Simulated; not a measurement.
All numbers below come from an electronic-structure code, DFT PBE, scalar-relativistic, plane waves, PAW. All cells share a 420 eV cutoff and Γ-centred k meshes spaced about 0.3 Å⁻¹ or finer (0.25 for metals, 2π included). No spin polarisation.

These are static total energies at zero pressure.

Two forms of Li2HfTe3W were relaxed alike.

A.

Space group P31m (No. 157). a = 7.802 Å, b = 7.802 Å, c = 5.082 Å, α = 90.00°, β = 90.00°, γ = 120.00°
```csv
atom,site,symmetry,x,y,z
Li,2b,3..,0.3333,0.6667,0.6832
Hf,1a,3.m,0.0000,0.0000,0.2440
Te,3c,..m,0.3179,0.0000,0.5451
W,1a,3.m,0.0000,0.0000,0.7558
```

B.

Space group R3m:H (No. 160). a = 4.284 Å, b = 4.284 Å, c = 32.722 Å, α = 90.00°, β = 90.00°, γ = 120.00°
| atom | site | symmetry | x | y | z |
| --- | --- | --- | --- | --- | --- |
| Li | 3a | 3m | 0.6667 | 0.3333 | 0.2279 |
| Li | 3a | 3m | 0.6667 | 0.3333 | 0.0098 |
| Hf | 3a | 3m | 0.0000 | 0.0000 | 0.0944 |
| Te | 3a | 3m | 0.3333 | 0.6667 | 0.2638 |
| Te | 3a | 3m | 0.3333 | 0.6667 | 0.0422 |
| Te | 3a | 3m | 0.6667 | 0.3333 | 0.1428 |
| W | 3a | 3m | 0.0000 | 0.0000 | 0.2905 |

Question: Which would you expect to be lower, and how large is the difference?

Answer: B is lower, by 149 meV/atom. A has space group P31m (No. 157), 38.3 Å³/atom and no gap on its mesh; B has space group R3m (No. 160), 24.8 Å³/atom and no gap. Counting Te atoms around Hf, Li and W (those within 1.25 times the shortest such distance or 1.15 times the sum of covalent radii), A has Li 3, Hf 3, W 3 and B has Li 4, Hf 6, W 4. The denser one is the lower, and pressure would at first widen the difference. Both come from trial cells of a structure search.

Spin–orbit coupling, which can matter for Hf, Te and W, is left out. Cells relaxed within their symmetry can be saddle points.

Cost: of two of the runs behind this (PBE cell relaxation; inputs of 7 atoms), the shorter took 5.4 min of wall time and the longer 23 min, on one thread of Arm Neoverse V1. Launch command: `dft run input.yaml --threads 1 --pin off --max-ram 2560MiB --backend cpu --events-out ev --progress --plain --runs-dir out`. The hosts were shared with other jobs. The program was a development build.
